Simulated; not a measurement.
A relaxed cell of Zn6O is given with its symmetry left out. The cell was found from a proposed guess, not taken from experiment.

The calculation used DFT PBE, scalar-relativistic, plane waves, PAW. Cutoff 420 eV, Γ-centred mesh, Gaussian smearing, no spin polarisation.

```xyz
7
Lattice="2.9982 0.0000 0.0000 -1.4991 2.5965 0.0000 0.0000 0.0000 13.2199" Properties=species:S:1:pos:R:3 pbc="T T T"
Zn    0.0000    1.7310    3.0537
Zn    0.0000    0.0000    0.1445
Zn    0.0000    0.0000    5.0111
Zn    0.0000    1.7310    7.0410
Zn    0.0000    0.0000    9.1050
Zn    0.0000    1.7310   11.1979
O     0.0000    1.7310    1.1320
```

The zero of energy is the elements' standard structures at the same level (O₂ as a molecule); no fitted shifts are applied.

(1) Find its symmetry and describe it.

(2) How far does it lie from the elements in energy?

(3) Is it a metal?

Answers

(1) P3m1 (No. 156). Conventional cell: a = 2.998 Å, c = 13.220 Å. Zn on its first site is surrounded by 1 O at 1.92 Å, 3 Zn at 2.61 Å and 6 Zn at 3.00 Å; Zn on its second site is surrounded by 3 O at 1.99 Å, 3 Zn at 2.77 Å and 6 Zn at 3.00 Å; Zn on its third site is surrounded by 6 Zn at 2.61–2.67 Å and 6 Zn at 3.00 Å; around O lie 4 Zn at 1.92–1.99 Å, 6 O at 3.00 Å and 1 Zn at 3.15 Å; 3 more sites not described.

(2) −0.29 eV/atom. It lies below the elements, which doesn't yet make it stable against other compounds or structures.

(3) Yes, bands cross the Fermi level on the 12×12×4 mesh.

The last run used a 12×12×4 mesh (in the run's order of axes) for its 7-atom cell and Gaussian smearing of 0.10 eV. Symmetry constrained the relaxation, so the result can be a saddle point.

Wall times with 7 atoms in the input, where recorded: PBE single point (2 runs), 31 s each; PBE cell relaxation (2 runs), 59 s to 3.9 min each. They ran on one thread of Arm Neoverse V2. Launch command: `dft run input.yaml --threads 1 --pin off --max-ram 2560MiB --backend cpu --events-out ev --progress --plain --runs-dir out`. The times give a sense of scale, and aren't a controlled comparison. The hosts were shared, so the times are rough. The program was a development build.
